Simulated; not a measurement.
**GdAl$_{5}$Ni$_{2}$ in the program, single run**

The input file (plane waves):

```yaml
crystal:
  lattice:
    - [0.0, 0.0, 4.01212168]
    - [3.52418768, -4.81193049, 2.00606084]
    - [3.52418768, 4.81193049, -2.00606084]
  atoms:
    - { symbol: Gd, position: [0.0, 0.0, 0.0], spin: 7.1 }
    - { symbol: Ni, position: [0.7629, 0.7371, 0.2629] }
    - { symbol: Ni, position: [0.2371, 0.2629, 0.7371] }
    - { symbol: Al, position: [0.3413, 0.8486, 0.5312] }
    - { symbol: Al, position: [0.6587, 0.1514, 0.4688] }
    - { symbol: Al, position: [0.6587, 0.5312, 0.8486] }
    - { symbol: Al, position: [0.3413, 0.4688, 0.1514] }
    - { symbol: Al, position: [0.0, 0.5, 0.5] }
kpoints:
  mp_grid: { grid: [5, 5, 5], shift: [0, 0, 0] }
magnetization:
  spin_polarized: true
scf:
  occupations: { method: fermi_dirac }
  initial_density: { chi_scale: 0.3 }
hamiltonian:
  pseudopotentials: { kind: paw }
  xc: r2scan
basis:
  ecutwfc: 500
output:
  forces: true
  stress: true
  eigenvalues: true
  write_density: true
  write_potential: true
  elf: true
  volumetric_format: npy
```

Launch command:

```bash
dft run input.yaml --threads 1 --pin off --max-ram 2560MiB --backend cpu --events-out ev --progress --plain --runs-dir out
```

Origin of the cell: a known structure type with other elements, at an estimated volume, so it need not be a known compound.

The smearing width isn't typed, so it takes its default of 0.1 eV.

Output (shortened):

```
Pseudopotentials: kind: paw
Pseudopotential: Gd, paw, valence charge 18, recommended cutoff 500 eV (meta_gga), Gd.paw
Pseudopotential: Ni, paw, valence charge 18, recommended cutoff 500 eV (meta_gga), Ni.paw
Pseudopotential: Al, paw, valence charge 3, recommended cutoff 500 eV (meta_gga), Al.paw
Functional definition: r2SCAN
  exchange = r2scan_x(k0 = k0, k1 = k1, a1 = a1)
  correlation = r2scan_c
Crystal: 8 atoms, lattice volume = 136.076 Å³
Basis set: ecut = 500 eV, 3483 PW (Γ), exchange–correlation on 120×192×192 points (64 copies of the dense FFT grid, shifted against one another)
Bands: 47, of which v1, the nominal top of the filled ones, is band 35 counted from 1 (34 counted from 0)
Symmetry: 8 space group operations
[… 13 lines left out …]
Initial density: superposition of atomic densities (chi_scale 0.3, normalization cell, long waves kept (reshape's long-wave potential 0.02 eV rms))
Starting moments: Σ|m| = 7.1 μB on 1 of 8 sites
Functional: x = r2scan, c = r2scan; τ floored in thin density (d = 2e-4 eV/Å³)
SCF iter   1: F=—  HF=-23751.192195 eV  Δρ=1.03e-1  dr2=5.59e1  dr2_τ=1.22e-1  dr2_m=5.65e-2  M=7.082 μB ∫|m|=7.465 μB
SCF iter   2: F=—  HF=-23738.742900 eV  Δρ=3.28e-2  dr2=6.52e0  dr2_τ=4.70e-2  dr2_m=1.51e-2  M=6.905 μB ∫|m|=7.380 μB  defer=9  κ⁻¹=1.0e0(r=1)
SCF iter   3: F=—  HF=-23740.714076 eV  Δρ=1.40e-2  dr2=2.81e0  dr2_τ=3.16e-3  dr2_m=5.19e-3  M=6.895 μB ∫|m|=7.358 μB  defer=29  κ⁻¹=9.7e-3(r=2)
SCF iter   4: F=—  HF=-23742.836356 eV  Δρ=1.38e-2  dr2=1.31e0  dr2_τ=1.15e-3  dr2_m=3.81e-3  M=6.961 μB ∫|m|=7.332 μB  defer=34  κ⁻¹=6.5e-4(r=3)
SCF iter   5: F=—  HF=-23743.569126 eV  Δρ=8.55e-3  dr2=6.51e-1  dr2_τ=1.78e-3  dr2_m=1.67e-3  M=7.077 μB ∫|m|=7.371 μB  defer=36  κ⁻¹=3.2e-4(r=4)
SCF iter   6: F=—  HF=-23743.523081 eV  Δρ=4.83e-3  dr2=9.00e-2  dr2_τ=4.42e-4  dr2_m=7.73e-4  M=7.132 μB ∫|m|=7.444 μB  defer=42  κ⁻¹=1.5e-4(r=5)
SCF iter   7: F=—  HF=-23743.646178 eV  Δρ=6.44e-3  dr2=1.56e-1  dr2_τ=1.63e-4  dr2_m=6.22e-5  M=7.140 μB ∫|m|=7.493 μB  defer=37
SCF iter   8: F=—  HF=-23743.656512 eV  Δρ=3.36e-3  dr2=4.84e-2  dr2_τ=2.18e-4  dr2_m=6.19e-6  M=7.139 μB ∫|m|=7.503 μB  defer=37  κ⁻¹=1.0e0(r=1)
SCF iter   9: F=—  HF=-23743.652443 eV  Δρ=1.87e-3  dr2=1.75e-2  dr2_τ=3.14e-5  dr2_m=3.97e-6  M=7.140 μB ∫|m|=7.518 μB  defer=37  κ⁻¹=3.0e-2(r=2)
SCF iter  10: F=—  HF=-23743.644364 eV  Δρ=1.38e-3  dr2=4.42e-3  dr2_τ=5.53e-6  dr2_m=3.19e-6  M=7.142 μB ∫|m|=7.529 μB  defer=37  κ⁻¹=1.7e-3(r=3)
SCF iter  11: F=—  HF=-23743.649386 eV  Δρ=2.66e-4  dr2=3.76e-4  dr2_τ=2.31e-6  dr2_m=1.50e-6  M=7.141 μB ∫|m|=7.518 μB  defer=35  κ⁻¹=3.9e-4(r=4)
SCF iter  12: F=—  HF=-23743.649693 eV  Δρ=3.31e-4  dr2=5.01e-4  dr2_τ=3.79e-7  dr2_m=1.89e-6  M=7.140 μB ∫|m|=7.517 μB  defer=35  κ⁻¹=1.1e-4(r=5)
SCF iter  13: F=—  HF=-23743.649668 eV  Δρ=1.87e-4  dr2=1.88e-4  dr2_τ=2.33e-7  dr2_m=5.08e-7  M=7.140 μB ∫|m|=7.517 μB  defer=35  κ⁻¹=1.0e-4(r=6)
SCF iter  14: F=—  HF=-23743.649622 eV  Δρ=6.79e-5  dr2=1.70e-5  dr2_τ=1.38e-7  dr2_m=3.59e-7  M=7.140 μB ∫|m|=7.518 μB  defer=35  κ⁻¹=8.3e-6(r=7)
SCF iter  15: F=—  HF=-23743.649620 eV  Δρ=1.10e-4  dr2=4.57e-5  dr2_τ=3.30e-8  dr2_m=7.52e-9  M=7.140 μB ∫|m|=7.517 μB  defer=35  κ⁻¹=2.5e-6(r=8)
SCF iter  16: F=—  HF=-23743.649628 eV  Δρ=6.49e-5  dr2=1.59e-5  dr2_τ=1.43e-8  dr2_m=6.65e-9  M=7.140 μB ∫|m|=7.516 μB  defer=35  κ⁻¹=3.9e-6(r=8)
SCF iter  17: F=—  HF=-23743.649629 eV  Δρ=2.41e-5  dr2=2.09e-6  dr2_τ=3.04e-9  dr2_m=8.34e-9  M=7.140 μB ∫|m|=7.516 μB  defer=35  κ⁻¹=4.5e-7(r=8)
SCF iter  18: F=—  HF=-23743.649630 eV  Δρ=6.98e-6  dr2=1.68e-7  dr2_τ=7.67e-10  dr2_m=2.47e-9  M=7.140 μB ∫|m|=7.516 μB  defer=35  κ⁻¹=2.2e-6(r=8)
SCF iter  19: F=—  HF=-23743.649630 eV  Δρ=5.34e-6  dr2=9.70e-8  dr2_τ=1.73e-10  dr2_m=1.23e-9  M=7.140 μB ∫|m|=7.517 μB  defer=35  κ⁻¹=8.4e-6(r=8)
SCF iter  20: F=-23743.649630 eV  HF=-23743.649630 eV  Δρ=2.06e-6  dr2=8.84e-9  dr2_τ=4.84e-11  dr2_m=7.14e-10  M=7.140 μB ∫|m|=7.517 μB
SCF 1 converged in 20 iterations: F = -23743.649630 eV  dr2 = 8.84e-9
this state was not tested for a lower state beside it, because the mixer in use, unlike msr1, does not test its closes by its own steps (another_mixer; see scf.mixing.algorithm and scf.lower_state_search)
SCF converged after 20 iterations
Magnetization: 7.1401 μB (38.0700 up, 30.9300 down)
Absolute magnetization: 7.5273 μB (∫|ρ↑−ρ↓|, with the PAW one-centre terms)
Spin contamination: 0.0838 ħ² per cell (⟨S²⟩ above its minimum at these occupations)
Per-site moments (μB) at R_I (Å): [(7.116477, 1.331918), (0.006842, 0.941250), (0.006842, 0.941250), (-0.013441, 0.991967), (-0.013441, 0.991967), (-0.013441, 0.991967), (-0.013441, 0.991967), (-0.006193, 0.941250)]
Free energy (F): -23743.649630 eV
Harris-Foulkes:  -23743.649630 eV  (|F-HF|=1.06e-8)
Internal energy: -23743.587479 eV  (E = F + TS)
E sigma→0 (E₀):  -23743.618554 eV
Entropy (-TS):   -0.062151 eV (-7.769 meV/atom)
Fermi energy:    10.445827 eV
--- Per-component energies (eV) ---
  E_band       = -891.263850
  E_kinetic    = 1087.212986
  E_local      = -12881.829702  (includes V_loc(G=0)·N_el)
  E_nonlocal   = 1611.750786
  E_hartree    = 5582.414807
  E_xc         = -568.138273
  E_vxc        = -675.652369  (∫ρ·V_xc dr)
  E_paw        = -12124.171617  (= ΣΔE_a)
  E_vpaw       = -1237.275844  (= ΣTr[D̂ρ^β])
  E_aug_tail   = 0.000462  (compensation charges beyond the density's cutoff)
  E_vtau       = 39.704226  (kinetic-family band-sum trace: ∫τ·v_τ [+ j·A + Jᵃ·Aᵃ] dr)
  E_ewald      = -6450.265575
  E_core_change = -0.561352  (= ΣΔE_core)
  E_smearing   = -0.062151  (= −TS)
  Σ components = -23743.649630   (vs F -23743.649630, Δ=0.00e0)
--- Forces (eV/Å), atoms counted from 1 ---
  atom   1  Gd    -0.000000     0.000000     0.000000
  atom   2  Ni     0.000000    -0.126953    -0.000000
  atom   3  Ni    -0.000000     0.126953     0.000000
  atom   4  Al     0.038594    -0.080216     0.000000
  atom   5  Al    -0.038594     0.080216    -0.000000
  atom   6  Al     0.038594     0.080216    -0.000000
  atom   7  Al    -0.038594    -0.080216     0.000000
  atom   8  Al     0.000000     0.000000     0.000000
  max |Σ_I F_I| component: 4.16e-17 eV/Å
--- Stress (GPa, compression-positive) ---
       -3.950170      -0.000000       0.000000
       -0.000000      -4.438850       0.000000
        0.000000       0.000000      -4.679222
  P = ⅓ Tr σ = -4.3561 GPa (-43.561 kbar)
```

Caveats: f shells without a U or exact exchange are poorly placed; no spin-orbit coupling, though heavy elements are present; one start, so the magnetic state may not be the lowest; the k mesh is coarse if the cell is a metal.

Time: 110 s on 1 thread of Arm Neoverse V2, on a shared host, peak memory 0.93 GiB, from the program's own first density.
